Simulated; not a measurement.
Level of theory: DFT PBE, scalar-relativistic, plane waves, PAW. Settings: cutoff 420 eV, Γ-centred meshes spaced at most about 0.3 Å⁻¹, and about 0.25 Å⁻¹ or finer for metals (2π included), Gaussian smearing. No spin polarisation.

Temperature and zero-point effects are left out.

Compare these two cells of Si5C, each relaxed at this level.

1.

```xyz
12
Lattice="5.3704 0.0000 0.0000 0.0000 4.8780 0.0000 -0.0107 0.0000 6.9610" Properties=species:S:1:pos:R:3 pbc="T T T"
Si    5.3527    3.7156    3.7026
Si    4.6679    1.9006    1.0438
Si    0.0070    1.2765    3.2584
Si    0.6918    4.3396    5.9171
Si    5.3287    4.2998    1.2493
Si    0.0310    1.8607    5.7117
Si    3.0693    3.4244    4.5901
Si    2.8737    4.0284    0.8922
Si    2.2904    0.9854    2.3709
Si    2.4860    1.5894    6.0688
C     2.5918    4.5820    6.0371
C     2.7679    2.1430    0.9239
```

2.

```xyz
6
Lattice="3.3603 0.0000 0.0000 0.0000 3.4985 0.0000 0.0000 0.0000 7.3692" Properties=species:S:1:pos:R:3 pbc="T T T"
Si    1.6802    1.7493    2.4871
Si    0.0000    0.0000    1.8563
Si    1.6802    1.7493    4.8821
Si    0.0000    0.0000    5.5129
Si    1.6802    1.7493    0.0000
C     0.0000    0.0000    0.0000
```

Question: Which form is favoured at zero pressure, and by what margin per atom?

Answer: Cell 1 is lower, by 138 meV/atom. Cell 1 has space group P2_1 (No. 4), 15.2 Å³/atom and no gap on its mesh; cell 2 has space group Pmmm (No. 47), 14.4 Å³/atom and no gap. Counting Si atoms around C (those within 1.25 times the shortest such distance or 1.15 times the sum of covalent radii), cell 1 has C 4 and cell 2 has C 2. Cell 1 and cell 2 both hold Si–Si bonds in all directions. The lower one is the more open, so pressure narrows the difference. Even the lower one lies +0.41 eV/atom against the reference forms of the elements (uncorrected), so neither is stable at this level. Origin: cell 1, invented, then shaken at random and relaxed again; cell 2, invented.

Cells relaxed within their symmetry can be saddle points.
